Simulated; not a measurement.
Input

```yaml
crystal:
  lattice:
    - [0.0, 2.5078376275, 2.5078376275]
    - [2.5078376275, 0.0, 2.5078376275]
    - [2.5078376275, 2.5078376275, 0.0]
  atoms:
    - { symbol: Mn, position: [0.125, 0.125, 0.125] }
    - { symbol: Mn, position: [0.875, 0.875, 0.875] }
hamiltonian:
  xc: lda
  pseudopotentials:
    kind: paw
    paw:
      Mn: "pseudopotentials/Mn.paw"
basis:
  ecutwfc: 420
  fft_grid_basis: typed
kpoints:
  mp_grid: { grid: [13, 13, 13], shift: [0, 0, 0] }
magnetization:
  spin_polarized: false
scf:
  occupations: { method: fermi_dirac, width: 0.1 }
  lower_state_search: "off"
output:
  stress: true
```

Output

```
Warning: the record states the generating functional pbe (its physics header spells it `PBE`), which answers neither for hamiltonian.xc's functional nor for the lda family's — results may be inconsistent (PPs are generated against a specific XC)
Engine: dft, x86_64-unknown-linux-gnu
Pseudopotentials: kind: paw
Pseudopotential: Mn, paw, valence charge 15, recommended cutoff 420 eV (normal) 
Functional definition: SPW92
  exchange = slater_x
  correlation = pw_c
Crystal: 2 atoms, lattice volume = 31.545 Å³
Basis set: ecut = 420 eV, 609 PW (Γ)
Bands: 19, of which v1, the nominal top of the filled ones, is band 15 counted from 1 (14 counted from 0)
Symmetry: 48 space group operations
Space group: Fd-3m (ITA 227), of the structure as read, at distance tolerance 3.2e-5 Å
k-points: 84 of 2197
Non-local potential: Mn, projectors of the file, l = 0: 3, l = 1: 2, l = 2: 3, l = 3: 1
PAW form: soft (Blöchl's): semilocal exchange-correlation on the pseudo side does not see the compensation charge
PAW frozen core: Mn, regenerated for the run's functional, and the local potential with it (the file was generated under x = pbe(κ = 0.804, μ = 0.2195149727645171), c = pbe(β = 0.06672455060314922))
PAW one-centre angular grid: Mn, 590 points (default); XC on 64 Gauss nodes
Initial density: superposition of atomic densities (neutral atoms: chi_scale 0, normalization atom), corrected by the library's trained network
Initial wavefunctions: pseudopotential atomic-orbital guess
Functional: x = slater, c = lda
SCF iter   1: F=—  HF=-7679.564805 eV  |F-HF|=—  |Δ(HF+E_count)|=         —  Δρ=9.76e-3  dr2=1.14e-2  ethr=1.77e-3  ⟨swp⟩=3.1  Hψ=5980  notcnv=0
SCF iter   2: F=—  HF=-7679.563433 eV  |F-HF|=—  |Δ(HF+E_count)|=   1.37e-3  Δρ=3.18e-3  dr2=1.11e-3  ethr=3.79e-5  ⟨swp⟩=2.0  Hψ=3508  notcnv=0
SCF iter   3: F=—  HF=-7679.563575 eV  |F-HF|=—  |Δ(HF+E_count)|=   1.42e-4  Δρ=1.44e-3  dr2=2.53e-4  ethr=3.71e-6  ⟨swp⟩=1.2  Hψ=1617  notcnv=0
SCF iter   4: F=—  HF=-7679.563647 eV  |F-HF|=—  |Δ(HF+E_count)|=   7.19e-5  Δρ=2.14e-4  dr2=9.28e-6  ethr=8.44e-7  ⟨swp⟩=2.0  Hψ=2048  notcnv=0
SCF iter   5: F=—  HF=-7679.563647 eV  |F-HF|=—  |Δ(HF+E_count)|=   3.81e-7  Δρ=2.69e-5  dr2=2.34e-7  ethr=3.09e-8  ⟨swp⟩=2.0  Hψ=2335  notcnv=0
SCF iter   6: F=—  HF=-7679.563647 eV  |F-HF|=—  |Δ(HF+E_count)|=   1.04e-7  Δρ=1.79e-5  dr2=1.14e-7  ethr=3.33e-10  ⟨swp⟩=4.3  Hψ=5761  notcnv=0
SCF iter   7: F=-7679.563647 eV  HF=-7679.563647 eV  |F-HF|=6.18e-11  |Δ(HF+E_count)|=   1.75e-8  Δρ=3.54e-6  dr2=2.56e-9  ethr=3.33e-10  ⟨swp⟩=4.0  Hψ=5243  notcnv=0
SCF 1 converged in 7 iterations: F = -7679.563647 eV  dr2 = 2.56e-9
SCF converged after 7 iterations
Free energy (F): -7679.563647 eV
Harris-Foulkes:  -7679.563647 eV  (|F-HF|=6.18e-11)
Internal energy: -7679.493000 eV  (E = F + TS)
E sigma→0 (E₀):  -7679.528324 eV
Entropy (-TS):   -0.070647 eV (-35.323 meV/atom)
Fermi energy:    11.972649 eV
--- Per-component energies (eV) ---
  E_band       = -542.114353
  E_kinetic    = 617.150850
  E_local      = -4434.894861  (includes V_loc(G=0)·N_el)
  E_nonlocal   = 490.336921
  E_hartree    = 1836.859666
  E_xc         = -226.202658
  E_vxc        = -291.082118  (∫ρ·V_xc dr)
  E_paw        = -2483.860491  (= ΣΔE_a)
  E_vpaw       = -597.342787  (= ΣTr[D̂ρ^β])
  E_aug_tail   = -0.000020  (compensation charges beyond the density's cutoff)
  E_ewald      = -3479.650313
  E_core_change = 0.767906  (= ΣΔE_core)
  E_smearing   = -0.070647  (= −TS)
  E_closure    = -0.000000  (closes the sum)
  Σ components = -7679.563647   (vs F -7679.563647, Δ=0.00e0)
--- Stress (GPa, compression-positive) ---
      -15.507381       0.000000       0.000000
       -0.000000     -15.507381       0.000000
        0.000000      -0.000000     -15.507381
  P = ⅓ Tr σ = -15.5074 GPa (-155.074 kbar)
```

Run time: the run behind this (2 atoms in its input) took 1.2 s on 2 threads (processor not recorded). The program was a development build.
